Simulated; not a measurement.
**Polymorphs of RbIr₃**

Computed with DFT PBE, scalar-relativistic, plane waves, PAW. All cells share a 420 eV cutoff and Γ-centred k meshes spaced at most about 0.3 Å⁻¹ (about 0.25 or finer for metals, 2π included). No spin polarisation.

The zero of energy is the elements' standard structures at the same level; no fitted shifts are applied.

These are static total energies at zero pressure. Only the structures computed here compete, so a lower one can exist. For metals, differences of a few meV/atom aren't resolved. These runs have no spin–orbit coupling, which can matter for Ir.

Invented guesses were relaxed alike, and ends that match in structure were merged. ΔE counts from the first row. Coordination counts all near atoms (those within 1.25 times the shortest distance at each site; a plus sign parts nearer from farther groups). The ends were matched against large subsets of the Crystallography Open Database and the Materials Project, so a missing match doesn't prove that a structure is unreported.

```tsv
#	reached from	type and space group	atoms	Å³/atom	coordination	ΔE (meV/atom)	gap on mesh (eV)	in databases
1	Ni3Sn (D0_19) type (P6_3/mmc)	P6_3/mmc (No. 194)	8	29.6	Rb 12+2, Ir 6	0	0.00	no match
2	BiF3 (D0_3) type (Fm-3m)	BiF3 (D0_3), Fm-3m (No. 225)	4	17.8	Rb 8+6, Ir 8+6	488	0.00	no match
3	LaIn3 type (Pm-3m)	Cu3Au (L1_2), Pm-3m (No. 221)	4	17.9	Rb 12, Ir 12	491	0.00	no match
4	Sb3Au type (Im-3m)	Im-3m (No. 229)	4	20.0	Rb 6, Ir 6	888	0.00	no match
```

The lowest: Space group P6_3/mmc (No. 194), hexagonal, a = 7.808 Å, c = 4.483 Å. Rb has 12 Ir at 3.80–3.99 Å and 2 Rb at 4.48 Å; Ir has 2 Ir at 2.50 Å, 4 Ir at 2.67 Å, 2 Ir at 3.65 Å and 4 Rb at 3.80–3.99 Å. Its energy over the elements is +1.15 eV/atom. A positive value: parting into the elements would lower its energy. An observed structure of this formula, if there is one, may be missing.

```yaml
crystal:
  lattice:
    - [7.80794, 0.00000, 0.00000]
    - [-3.90397, 6.76188, 0.00000]
    - [0.00000, 0.00000, 4.48260]
  atoms:
    - { symbol: Rb, position: [0.33333, 0.66667, 0.25000] }
    - { symbol: Rb, position: [0.66667, 0.33333, 0.75000] }
    - { symbol: Ir, position: [0.89326, 0.78652, 0.25000] }
    - { symbol: Ir, position: [0.10674, 0.89326, 0.75000] }
    - { symbol: Ir, position: [0.21348, 0.10674, 0.25000] }
    - { symbol: Ir, position: [0.10674, 0.21348, 0.75000] }
    - { symbol: Ir, position: [0.89326, 0.10674, 0.25000] }
    - { symbol: Ir, position: [0.78652, 0.89326, 0.75000] }
```

The second: Space group Fm-3m (No. 225), cubic, a = 6.578 Å. Rb is surrounded by 8 Ir at 2.85 Å, 6 Ir at 3.29 Å and 12 Rb at 4.65 Å; Ir on a site of symmetry m-3m has 8 Ir at 2.85 Å and 6 Rb at 3.29 Å; Ir on a site of symmetry -43m is surrounded by 4 Ir at 2.85 Å, 4 Rb at 2.85 Å and 6 Ir at 3.29 Å. Counting all near atoms, the first has Rb 12+2, Ir 6 and the second has Rb 8+6, Ir 8+6. Cells relaxed within their symmetry can be saddle points.

```
Rb Ir
1.0
     0.00000    3.28912    3.28912
     3.28912    0.00000    3.28912
     3.28912    3.28912    0.00000
Rb Ir
1 3
Cartesian
  0.0000 0.0000 0.0000
  3.2891 3.2891 3.2891
  1.6446 1.6446 1.6446
  4.9337 4.9337 4.9337
```

Some candidate types were left out of the draw beforehand, so a known form may be missing.
